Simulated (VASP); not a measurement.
## Rb₃Bi (cubic alkali pnictide (D0_3 / full Heusler)), r²SCAN single-point calculation: the unnamed code's output and VASP's

```xyz
4
Lattice="0.0000 4.4943 4.4943 4.4943 0.0000 4.4943 4.4943 4.4943 0.0000" Properties=species:S:1:pos:R:3 pbc="T T T"
Rb    2.2471    2.2471    2.2471
Rb    6.7414    6.7414    6.7414
Rb    4.4943    4.4943    4.4943
Bi    0.0000    0.0000    0.0000
```

The unnamed code printed

```
SCF 1 converged in 7 iterations: F = -22246.899115 eV  dr2 = 1.17e-8
  greatest PAW one-centre occupation: 0.984 electrons in one spin orbital (limit 2), on the Bi atom at site 3 (counted from 0), in its partial waves of l = 2
NSCF: frozen V_eff on 7 k-points
SCF converged after 7 iterations
Free energy (F): -22246.899115 eV
Harris-Foulkes:  -22246.899115 eV  (|F-HF|=4.38e-9)
Internal energy: -22246.899115 eV  (E = F + TS)
E sigma→0 (E₀):  -22246.899115 eV
Entropy (-TS):   -0.000000 eV (-0.000 meV/atom)
Fermi energy:    5.338396 eV
--- Per-component energies (eV) ---
  E_band       = -421.380334
  E_kinetic    = 880.869855
  E_local      = -3494.763435  (includes V_loc(G=0)·N_el)
  E_nonlocal   = 1076.117420
  E_hartree    = 1049.128996
  E_xc         = -513.334135
  E_vxc        = -606.970642  (∫ρ·V_xc dr)
  E_paw        = -18594.550695  (= ΣΔE_a)
  E_vpaw       = -410.222016  (= ΣTr[D̂ρ^β])
  E_aug_tail   = -0.000289  (compensation charges beyond the density's cutoff)
  E_vtau       = 35.328685  (kinetic-family band-sum trace: ∫τ·v_τ [+ j·A + Jᵃ·Aᵃ] dr)
  E_ewald      = -2650.801596
  E_core_change = 0.434765  (= ΣΔE_core)
  E_smearing   = -0.000000  (= −TS)
  E_closure    = -0.000000  (closes the sum)
  Σ components = -22246.899115   (vs F -22246.899115, Δ=0.00e0)
--- Forces (eV/Å), atoms counted from 1 ---
  atom   1  Rb     0.00000000     0.00000000    -0.00000000
  atom   2  Rb     0.00000000    -0.00000000     0.00000000
  atom   3  Rb     0.00000000    -0.00000000    -0.00000000
  atom   4  Bi    -0.00000000     0.00000000    -0.00000000
  max |Σ_I F_I| component: 7.40e-17 eV/Å
--- Stress (GPa, compression-positive) ---
        0.045373       0.000000       0.000000
       -0.000000       0.045373       0.000000
        0.000000      -0.000000       0.045373
  P = ⅓ Tr σ = 0.0454 GPa (0.454 kbar)
--- Band table (eV; the first three rows and the last of 16) ---
  k-point 0: bands = ["-24.6045", "-23.5981", "-23.5805", "-16.2821", "-16.2821", "-16.2821", "-16.2746", "-16.2746", "-8.1698", "-8.1698", "-8.1698", "-7.2265", "-7.2265", "-7.2265", "-7.0748", "-7.0748", "-7.0748", "-4.0119", "4.9041", "4.9041", "4.9041", "5.5936", "7.5946", "7.5946", "8.9272", "8.9272"]
  k-point 1: bands = ["-24.6040", "-23.5972", "-23.5819", "-16.2821", "-16.2821", "-16.2819", "-16.2746", "-16.2746", "-8.1740", "-8.1740", "-8.1729", "-7.2157", "-7.2157", "-7.2088", "-7.1054", "-7.0819", "-7.0819", "-3.9764", "4.4306", "4.8816", "4.8816", "6.3996", "7.8184", "7.8184", "8.6492", "8.9284"]
  k-point 2: bands = ["-24.6031", "-23.5946", "-23.5855", "-16.2820", "-16.2820", "-16.2816", "-16.2746", "-16.2746", "-8.1822", "-8.1822", "-8.1792", "-7.1906", "-7.1906", "-7.1803", "-7.1561", "-7.0997", "-7.0997", "-3.9113", "4.0892", "4.8475", "4.8475", "7.3226", "8.3399", "8.3399", "8.6980", "8.9631"]
  k-point 15: bands = ["-24.6021", "-23.5923", "-23.5889", "-16.2818", "-16.2817", "-16.2815", "-16.2747", "-16.2746", "-8.2144", "-8.1941", "-8.1624", "-7.2837", "-7.2031", "-7.1540", "-7.1111", "-7.0844", "-7.0765", "-3.8594", "4.2675", "4.7132", "4.8948", "7.0111", "7.7132", "8.7698", "8.9367", "9.3543"]
```

Datasets and cutoffs are each program's own. VASP's cell holds 42 valence electrons and the unnamed code's 42. The unnamed code's stress includes a Pulay correction; VASP's doesn't.

What does VASP give for the same cell and level of theory?

gap between bands v and c 0.56 eV; least direct gap 0.69 eV; pressure 0.0 GPa.

From OUTCAR

```
k-points           NKPTS =     16   k-points in BZ     NKDIM =     16   number of bands    NBANDS=     29

   NELECT =      42.0000    total number of electrons

   dimension x,y,z NGX =    48 NGY =   48 NGZ =   48
   dimension x,y,z NGXF=    96 NGYF=   96 NGZF=   96

  energy-cutoff  :      520.00
  volume of cell :      181.55
      direct lattice vectors                 reciprocal lattice vectors
     0.000000000  4.494254325  4.494254325    -0.111253161  0.111253161  0.111253161
     4.494254325  0.000000000  4.494254325     0.111253161 -0.111253161  0.111253161
     4.494254325  4.494254325  0.000000000     0.111253161  0.111253161 -0.111253161

 k-points in reciprocal lattice and weights: KPOINTS created by Atomic Simulation Env
   0.00000000  0.00000000  0.00000000       0.005
   0.16666667  0.00000000  0.00000000       0.037
   0.33333333  0.00000000  0.00000000       0.037
   0.50000000  0.00000000  0.00000000       0.019
   0.16666667  0.16666667  0.00000000       0.028
   0.33333333  0.16666667  0.00000000       0.111
   0.50000000  0.16666667  0.00000000       0.111
  -0.33333333  0.16666667  0.00000000       0.111
   ...

 E-fermi :   1.7857

 k-point     1 :       0.0000    0.0000    0.0000
  band No.  band energies     occupation
      1     -28.1259      2.00000
      2     -27.1205      2.00000
      3     -27.1029      2.00000
      4     -19.7418      2.00000
      5     -19.7418      2.00000
      6     -19.7418      2.00000
      7     -19.7342      2.00000
      8     -19.7342      2.00000
      9     -11.7083      2.00000
     10     -11.7083      2.00000
     11     -11.7083      2.00000
     12     -10.7649      2.00000
     13     -10.7649      2.00000
     14     -10.7649      2.00000
     15     -10.6126      2.00000
     16     -10.6126      2.00000
     17     -10.6126      2.00000
     18      -7.5917      2.00000
     19       1.3502      2.00000
     20       1.3502      2.00000
     21       1.3502      2.00000
     22       2.0420      0.00001
     23       4.0405      0.00000
     24       4.0405      0.00000
     25       5.3720      0.00000
     26       5.3720      0.00000
     27       5.3720      0.00000
     28       7.2253      0.00000
     29       7.2253      0.00000

 k-point     2 :       0.1667    0.0000    0.0000
  band No.  band energies     occupation
      1     -28.1254      2.00000
      2     -27.1197      2.00000
      3     -27.1043      2.00000
      4     -19.7417      2.00000
      5     -19.7417      2.00000
      6     -19.7416      2.00000
      7     -19.7341      2.00000
      8     -19.7341      2.00000
      9     -11.7125      2.00000
     10     -11.7125      2.00000
     11     -11.7114      2.00000
     12     -10.7540      2.00000
     13     -10.7540      2.00000
     14     -10.7470      2.00000
     15     -10.6434      2.00000
     16     -10.6196      2.00000
     17     -10.6196      2.00000
     18      -7.5561      2.00000
     19       0.8780      2.00000
     20       1.3276      2.00000
     21       1.3276      2.00000
     22       2.8467      0.00000
     23       4.2646      0.00000
     24       4.2646      0.00000
     25       5.0966      0.00000
     26       5.3734      0.00000
     27       5.3734      0.00000
     28       6.5972      0.00000
     29       7.1725      0.00000

 k-point     3 :       0.3333    0.0000    0.0000
  band No.  band energies     occupation
      1     -28.1245      2.00000
      2     -27.1170      2.00000
      3     -27.1079      2.00000
      4     -19.7417      2.00000
      5     -19.7417      2.00000
      6     -19.7413      2.00000
      7     -19.7341      2.00000
      8     -19.7341      2.00000
      9     -11.7207      2.00000
     10     -11.7207      2.00000
     11     -11.7177      2.00000
     12     -10.7288      2.00000
     13     -10.7288      2.00000
     14     -10.7187      2.00000
     15     -10.6943      2.00000
     16     -10.6375      2.00000
     17     -10.6375      2.00000
     18      -7.4910      2.00000
     19       0.5371      2.00000
     20       1.2934      2.00000
     21       1.2934      2.00000
     22       3.7695      0.00000
     23       4.7864      0.00000
     24       4.7864      0.00000
     25       5.1472      0.00000
     26       5.4087      0.00000
     27       5.4087      0.00000
     28       5.5667      0.00000
     29       6.9411      0.00000

 ...

  Total        0.0511833      0.0511833      0.0511833     -0.0000000      0.0000000      0.0000000
  in kB        0.4516852      0.4516852      0.4516852     -0.0000000      0.0000000      0.0000000
  external PRESSURE =       0.4516852 kB  Pullay stress =       0.0000000 kB

 POSITION                                       TOTAL-FORCE (eV/Angst)
 -----------------------------------------------------------------------------------
      2.24713      2.24713      2.24713         0.000000     -0.000000      0.000000
      6.74138      6.74138      6.74138        -0.000000      0.000000     -0.000000
      4.49425      4.49425      4.49425        -0.000000     -0.000000     -0.000000
      0.00000      0.00000      0.00000        -0.000000     -0.000000     -0.000000
 -----------------------------------------------------------------------------------
    total drift:                               -0.000000     -0.000000     -0.000000

  FREE ENERGIE OF THE ION-ELECTRON SYSTEM (eV)
  ---------------------------------------------------
  free  energy   TOTEN  =      -102.1082556823 eV

  energy  without entropy=     -102.1082556667  energy(sigma->0) =     -102.10825567
```

The r2SCAN single point behind this (4 atoms in its input) took 5.8 min on one MPI rank of Intel Xeon Platinum 8488C. The command was `mpirun -np 1 vasp_std`. The host was shared with other jobs.
